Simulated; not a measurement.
**Hg2Bi4SeS8, a cell with a point defect**

```
Hg Bi S Se
1.0
    -0.00633    4.14920    0.05773
     7.21582   -2.08564   -0.16736
    -0.22955    1.90011  -12.67255
Hg Bi S Se
2 4 8 1
Cartesian
  0.0983 3.9774 -0.0852
  3.7127 -0.0993 -6.4714
  0.5851 1.9141 -8.2034
  6.6323 2.2549 -4.5851
  3.6187 1.7645 -11.0186
  3.2023 2.2291 -2.0782
  2.2559 3.9113 -11.6321
  4.8901 -0.0708 -0.7621
  5.7904 3.8799 -10.7741
  1.0363 4.1059 -2.0811
  5.8939 2.0721 -7.3528
  1.0611 1.8132 -5.6145
  2.1786 4.1745 -8.5472
  4.4837 -0.0827 -4.0550
  4.4775 3.7032 -8.7807
```

Single point with BLYP, no spin polarisation. Cutoff 420 eV, PAW datasets, 5×3×2 (shifted by 0.5, 0.5, 0 steps) k mesh, cold filling (width 0.0235 eV).

**Electronic structure.** It is a metal, with about 3.8 states/eV a cell as the mean within 0.25 eV of the Fermi level, mostly S p (44 %), Se p (20 %) and Bi p (15 %).
**Stress.** The pressure is 9.2 GPa (compression positive), so with the atoms held at these fractions the cell would first expand; the forces are large, so a full relaxation may end otherwise. The principal stresses 7.1, 9.6, 10.8 GPa differ, so its shape would change too.
**Formation energy.** 0.18 eV an atom against the elements' usual phases (free molecules for gases, crystals otherwise, with no correction for O₂ or N₂), so at this geometry it isn't bound against them. Relaxing would lower it.
**Forces.** The largest is on Hg1: 3.43 eV/Å, components (-1.60, -0.20, 3.03). It makes 177° with the line to a nearest neighbour, S10 at 2.21 Å, pointing away from it.

Origin: a cell with a point defect, so it need not be a known compound. Caveats: many states at the Fermi level without spin polarisation, so a magnetic state may lie lower; the k mesh is coarse if the cell is a metal; atoms or cell far from equilibrium; forces of this functional can be a tenth off on these datasets.

Run time: the run behind this (15 atoms in its input) took 96 s of wall time on 2 threads (processor not recorded). The program was a development build.
